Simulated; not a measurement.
# CaSi2 (AlB2 type): other levels of theory at one geometry

One table from this session's results is given with a row withheld; the runs are named, their logs left out.

Computed with an electronic-structure code (DFT at several levels, plane waves, PAW, unless a step's input says otherwise).

1 further run of the same task is left out (set aside as unsound or not needed). Runs told in other sessions of the task aren't counted.

### The system as given

The structure is hexagonal, space group P6/mmm (No. 191). Conventional cell: a = 4.092 Å, b = 4.092 Å, c = 4.245 Å, α = 90.00°, β = 90.00°, γ = 120.00°. Ca (site symmetry 6/mmm) has 12 Si at 3.18 Å in its first shell of neighbours. Around Si (site symmetry -6m2) lie 3 Si at 2.36 Å and 6 Ca at 3.18 Å.

As a file:

```
CELL_PARAMETERS angstrom
4.09165 0.00000 0.00000
-2.04582 3.54347 0.00000
0.00000 0.00000 4.24495
ATOMIC_POSITIONS crystal
Ca 0.00000 0.00000 0.00000
Si 0.33333 0.66667 0.50000
Si 0.66667 0.33333 0.50000
```

This cell comes from an earlier session at PBE: 20.515 Å³/atom at 0.00 GPa, on a 10×10×8 mesh, metallic.

Levels to run: PBE+SOC; r²SCAN; PBEsol; LDA. Hardware: 2 threads of Arm Neoverse V2, shared host.

Set-up of the first run:

Contents of input.yaml:

```yaml
crystal:
  lattice:
    - [4.0916458743, 0.0, 0.0]
    - [-2.0458229372, 3.5434692704, 0.0]
    - [0.0, 0.0, 4.2449516498]
  atoms:
    - { symbol: Ca, position: [0.0, 0.0, 0.0] }
    - { symbol: Si, position: [0.3333333333, 0.6666666667, 0.5] }
    - { symbol: Si, position: [0.6666666667, 0.3333333333, 0.5] }
basis:
  ecutwfc: 420
  ecutrho_ratio: 4
kpoints:
  mp_grid: { grid: [10, 10, 8] }
hamiltonian:
  xc: pbe
scf:
  occupations: { method: gaussian, width: 0.05 }
output:
  forces: true
  stress: true
  eigenvalues: true
  populations: true
  dos: { projected: true, de: 0.02 }
  write_density: true
  write_potential: true
  elf: true
  volumetric_format: npy
magnetization:
  noncollinear: true
  spin_orbit: true
```

Command:

```
$ dft run input.yaml --threads 2 --pin off --max-ram 2662MiB --backend cpu --events-out ev --progress --plain --runs-dir out
```

Among the steps run: PBE+SOC; r²SCAN; PBEsol; LDA.

One of the session's tables, all rows but one given; the rest of the session is left out.

```
  level  pressure (GPa)
    PBE             0.0
    LDA            -4.0
 PBEsol            -2.1
PBE+SOC             0.0
 r²SCAN               ?
```

Estimate the missing values for r²SCAN.

The run gave: pressure (GPa): -0.8. In the column «pressure (GPa)» it lies between PBEsol (-2.1) and PBE (0.0).

The pressure runs from -4.0 GPa (LDA) to 0.0 GPa (PBE); a negative pressure means that level wants a smaller cell, a positive one a larger cell. Total energies of different levels have different zeros and can't be compared.

Wall-clock times with 3 atoms in the input: PBEsol single point, 1.9 s; LDA single point, 2 s; r2SCAN single point, 5.4 s; PBE single point, 12 s; PBE single point with spin-orbit coupling, 13 s. They ran on 2 threads of Arm Neoverse V2. The times give a sense of scale, and aren't a controlled comparison. The machines were shared with other jobs. The program was a development build.
